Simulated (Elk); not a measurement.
# Turning relativity up and down in Os (bcc type)

```
CELL_PARAMETERS angstrom
-1.50737 1.50737 1.50737
1.50737 -1.50737 1.50737
1.50737 1.50737 -1.50737
ATOMIC_POSITIONS crystal
Os 0.00000 0.00000 0.00000
```

This is a prototype cell at a chosen volume, and whether it is the ground state is a separate question.

Computed with Elk 11.2.3 (with local patches); functional LDA, with spin–orbit coupling. Settings: a Γ-centred 18×18×18 k mesh, Fermi–Dirac smearing of 0.082 eV, R·Kmax = 7.5, lmax = 8, sphere radii Os 2.34 bohr, no spin polarisation. Methods: all-electron APW+lo with Dirac cores.

Elk adds spin–orbit coupling in a second variation, which leaves splittings of heavy p states low (gaps of thallium halides came out 0.2 eV above those of Dirac's equation). Elk's basis wasn't converged run by run.

The speed of light is multiplied by the factor in the first column at a fixed cell: 100 is the non-relativistic limit, and factors under 1 make relativity stronger than in nature. Core levels are depths below the Fermi level (valence top where gapped); d and s states are counted within 12 eV under the Fermi level.

```
c/c0  N(EF), interpolated DOS (states/eV/atom)  Os 4s (eV)  Os 4p splitting (eV)  centre of filled d (eV)  filled s in the sphere (e)  sphere electrons − Z, Os
0.85                                      1.00       679.1                121.50                    -3.83                           ?                    -2.154
   1                                         ?       624.5                 78.60                    -3.73                        0.40                         ?
   3                                      1.41       529.4                  7.01                    -3.50                        0.29                    -2.042
 100                                      1.43       519.7                  0.01                    -3.48                        0.28                    -2.028
```

(1) Fill in "filled s in the sphere (e)" for the row "0.85".

(2) What belongs in the row "1", column "sphere electrons − Z, Os"?

(3) What belongs in the row "1", column "N(EF), interpolated DOS (states/eV/atom)"?

## Answers

(1) 0.47.

(2) -2.131.

(3) 1.15.

Cost: 4 timed runs behind this took 2.4 to 2.6 min of wall time each, on one thread of Arm Neoverse V2. Launch command: `OMP_NUM_THREADS=1 elk`. The hosts were shared, so the times are rough.
